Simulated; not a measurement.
zincblende-structured TiSe

Level of theory: DFT, PBE, scalar-relativistic, collinear spin; plane waves to 420 eV with PAW datasets, Γ-centred 10×10×10 mesh, 0.05 eV Gaussian smearing; PAW files: the program's generated set soft_2.

```yaml
crystal:
  lattice:
    - [0.00000, 2.90749, 2.90749]
    - [2.90749, 0.00000, 2.90749]
    - [2.90749, 2.90749, 0.00000]
  atoms:
    - { symbol: Ti, position: [0.00000, 0.00000, 0.00000] }
    - { symbol: Se, position: [0.25000, 0.25000, 0.25000] }
```

The start was a prototype's sites filled with these elements. The Crystallography Open Database lists the compound in space groups Pnma, P63/mmc, so this is a trial structure.

Magnetic state: ferromagnetic, site spin moments Ti 1.04 μB.

The geometry was relaxed with PBE and stays fixed; the gap of the first row includes a band path, the others are on their meshes. A negative pressure means that the level wants a smaller cell.

| level | k-mesh | gap (eV) | P (GPa) | largest spin moment (μB) | rough cost (core-min) |
| --- | --- | --- | --- | --- | --- |
| PBE | 10×10×10 | metal | 0.1 | 1.04 | – |
| PBEsol | 10×10×10 | metal | -3.1 | 0.97 | – |
| PBE with spin–orbit coupling, moments started along [001] | 10×10×10 | metal | 0.1 | 1.01 | 2.6 |

(1) What do the gap, the largest spin moment and the pressure become under LDA (10×10×10)?

(2) What do the gap, the largest spin moment and the pressure become under r²SCAN (10×10×10, 500 eV)?

1 further run on this cell is left out: an axis equivalent by symmetry, a state in doubt, or a level under which the cell is compressed.

Answers:

(1) Gap zero (metallic), pressure -6.1 GPa, largest spin moment 0.74 μB.

(2) Gap zero (metallic), pressure 2.8 GPa, largest spin moment 1.47 μB; cost about 40 core-seconds.

**Reading the ladder.**

The pressures rise from LDA over PBEsol to PBE. The gradient terms favour an uneven density and so weaken the binding; PBEsol's are smaller than PBE's, and LDA has none.

Site moments are integrated over atomic spheres, and over Gaussian weights of 0.5 Å with spin–orbit coupling, which catches less, so rows with and without it don't compare exactly; the coupling itself also lowers spin moments.

The run wasn't fully tested for a lower electronic state.

Levels after the first row that show no cost went on from its state.

Pressures are a third of the stress tensor's trace; costs are rough, on shared cores (Arm Neoverse V2).
